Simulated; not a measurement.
## Coordination and ⁹⁵Mo quadrupole coupling in Si3Mo5

Cell: a COD entry, ions relaxed with PBE at fixed cell.

Space group I4/mcm (No. 140); a = 9.6200, c = 4.9000 Å.

```
site  Wyckoff  site symmetry       x       y       z
 Si1       4a            422  0.0000  0.0000  0.2500
 Si3       8h           m.2m  0.6674  0.1674  0.5000
 Mo7       4b           -42m  0.5000  0.0000  0.7500
 Mo9      16k            m..  0.0767  0.2240  0.0000
```

One atom of each set is listed; the run and its k-mesh use a cell of 16 atoms with edges of 7.23, 7.23, 7.23 Å.

Method: Kohn–Sham DFT, r2SCAN, plane waves and PAW, scalar-relativistic, 500 eV cutoff, Γ-centred 8×8×8 k-points, Fermi–Dirac smearing 0.05 eV.

Q(⁹⁵Mo) = -22.00 mb.

Task: Order the Mo environments from the weakest to the strongest quadrupole coupling.
A. Mo9: 6 Si at 2.52–2.80 Å, 9 Mo at 2.71–3.22 Å
B. Mo7: 10 Mo at 2.45–3.02 Å, 4 Si at 2.59 Å

Result: B (1.20 MHz, η = 0.00), A (2.56 MHz, η = 0.68).

An axis of threefold or higher order runs through Mo7, so V_zz lies along it and η is zero.

The run finds no gap above 0.1 eV (a metal, or nearly one), so the gradients can move by 10 % or more with the k-mesh. Without spin–orbit coupling (the program notes it for Mo) the gradients can shift by some per cent, and by up to a factor of two, as the program warns.

Time and hardware: the run behind this (16 atoms in its input) needed 39 s on 4 threads of Intel Xeon Platinum 8375C (Ice Lake), with a peak memory of 2.3 GiB. Command: `dft run input.yaml --threads 4 --pin off --max-ram 8192MiB --backend cpu --events-out ev --progress --plain --runs-dir out`. The host was shared, so the time is rough. The program was a development build.
